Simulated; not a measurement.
**Relaxing zinc (simple cubic)**

All numbers below come from DFT, PBEsol, plane waves (420 eV) with PAW, scalar-relativistic. (PAW data from PBE, frozen cores regenerated.)

k-point mesh 12×12×12, Fermi-Dirac smearing 0.1 eV, no spin polarisation. Cell and atoms relax.

Starting structure:

```yaml
crystal:
  lattice:
    - [2.5420818099, 0.0, 0.0]
    - [0.0, 2.5420818099, 0.0]
    - [0.0, 0.0, 2.5420818099]
  atoms:
    - { symbol: Zn, position: [0.0, 0.0, 0.0] }
hamiltonian:
  xc: pbesol
  pseudopotentials:
    kind: paw
    paw:
      Zn: "pseudopotentials/Zn.paw"
basis:
  ecutwfc: 420
  fft_grid_basis: typed
kpoints:
  mp_grid: { grid: [12, 12, 12], shift: [0, 0, 0] }
magnetization:
  spin_polarized: false
scf:
  occupations: { method: fermi_dirac, width: 0.1 }
relax:
  max_steps: 60
  f_tol: 0.01
  cell: {}
```

Question: The pressure at the start is 1.7 GPa. By how much does the volume change?

Answer: From 16.43 to 16.85 Å³ per atom, 2.6 %. The final cell has a = 2.564 Å.

Question: How much energy does the relaxation gain?

Answer: 2.2 meV per atom.

Path of the relaxation (the plane waves are chosen anew near the end, which can shift the energy a little):

```json
{"step": "0", "E − E(final) (meV/atom)": "2.22", "V (Å³/atom)": "16.427", "P (GPa)": "1.71", "max force (eV/Å)": "0.000"}
{"step": "1", "E − E(final) (meV/atom)": "0.58", "V (Å³/atom)": "16.657", "P (GPa)": "0.76", "max force (eV/Å)": "0.000"}
{"step": "2", "E − E(final) (meV/atom)": "0.21", "V (Å³/atom)": "16.848", "P (GPa)": "0.04", "max force (eV/Å)": "0.000"}
{"step": "3", "E − E(final) (meV/atom)": "0.00", "V (Å³/atom)": "16.848", "P (GPa)": "0.03", "max force (eV/Å)": "0.000"}
```

Cost: the PBEsol relaxation behind this took 2.3 s of wall time on 2 threads of Arm Neoverse V1. The host was shared with other jobs. The program was a development build.
